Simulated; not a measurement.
Si started on an In site next to H started in the widest void in zincblende InAs, 65 atoms, charge 0

All numbers come from an electronic-structure code (PAW, plane waves, no spin–orbit coupling) at the single k point (¼, ¼, ¼) without its symmetry partners. The atoms were relaxed with PBEsol in a fixed cell; other functionals are single points on those atoms unless said otherwise. The valence top and gap of the host come from its small cell on a dense mesh, with the band extrema sought between the mesh points, lined up by the mean potential, PBEsol gap 0.00 eV, r²SCAN gap 0.14 eV.

Cell: a = 12.175 Å, b = 12.175 Å, c = 12.175 Å, α = 90.00°, β = 90.00°, γ = 90.00°.

Nearest atoms after relaxation, from the placed atom (for vacancies from the middle of the vacant sites): As at 2.42 Å, As at 2.42 Å, As at 2.44 Å, As at 2.45 Å, H at 2.80 Å.

Chemical potentials μ are those of reference phases of the elements at zero temperature by the same functional (the usual solids, diamond for C, grey Sn, and the molecules H2, N2, O2, F2, Cl2, Br2 and S8).

```csv
functional,E(defect) − E(host) − Σ nμ + q·E_VBM (eV),monopole (eV),alignment (eV),formation energy at E_F = VBM (eV),moment (μB),"wall time, shared host"
PBEsol,2.19,0.00,0.00,2.19,0 (no spin),12 s on NVIDIA GB200 (relaxation)
r²SCAN,2.94,0.00,0.00,2.94,0 (no spin),5.6 s on NVIDIA GB200
```

r²SCAN one-electron levels near the gap (the ten most localised at most), from the host's valence top:

| level (eV) | spin | filling | atoms sharing it | element of the atom with most weight |
| --- | --- | --- | --- | --- |
| -0.27 | both | 2.00 | 46.5 | spread |

All elements are taken at their own reference at once; growth conditions shift these energies, within the limits that competing phases set.

One k point and a cell of this size can leave errors of several tenths of an eV in such numbers.
